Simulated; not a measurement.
# Structure optimisation: nickel, hcp

Method: DFT, revPBE, plane waves (420 eV) with PAW, scalar-relativistic. The PAW files were generated under PBE, with cores re-solved for the functional.

k-point mesh 14×14×8, Fermi-Dirac smearing 0.05 eV, starting moments 0.80 ×2 μB. Cell and atoms relax.

Starting structure:

```xyz
2
Lattice="2.4918 0.0000 0.0000 -1.2459 2.1579 0.0000 0.0000 0.0000 4.0690" Properties=species:S:1:pos:R:3 pbc="T T T"
Ni    0.0000    1.4386    1.0173
Ni    1.2459    0.7193    3.0518
```

Problem. The pressure at the start is 3.9 GPa. By how much does the volume change?

Solution. From 10.94 to 11.17 Å³ per atom, 2.1 %. The final cell has a = 2.507 Å, c = 4.105 Å (c/a = 1.638).

Problem. How much energy does the relaxation gain?

Solution. 2.8 meV per atom.

Path of the relaxation (the plane waves are chosen anew near the end, which can shift the energy a little):

```json
{"step": "0", "E − E(final) (meV/atom)": "2.77", "V (Å³/atom)": "10.940", "P (GPa)": "3.92", "max force (eV/Å)": "0.000"}
{"step": "1", "E − E(final) (meV/atom)": "0.77", "V (Å³/atom)": "11.050", "P (GPa)": "1.97", "max force (eV/Å)": "0.000"}
{"step": "2", "E − E(final) (meV/atom)": "0.09", "V (Å³/atom)": "11.164", "P (GPa)": "0.07", "max force (eV/Å)": "0.000"}
{"step": "3", "E − E(final) (meV/atom)": "0.09", "V (Å³/atom)": "11.168", "P (GPa)": "0.00", "max force (eV/Å)": "0.000"}
{"step": "4", "E − E(final) (meV/atom)": "0.00", "V (Å³/atom)": "11.168", "P (GPa)": "-0.02", "max force (eV/Å)": "0.000"}
```

Problem. Which magnetic state does it end in?

Solution. ferromagnetic, net 0.69 μB per atom; moments 0.73 ×2 μB.

Time and hardware: the revPBE relaxation behind this (2 atoms in its input) took 23 s on 2 threads of Arm Neoverse V1. The host was shared with other jobs. The program was a development build.
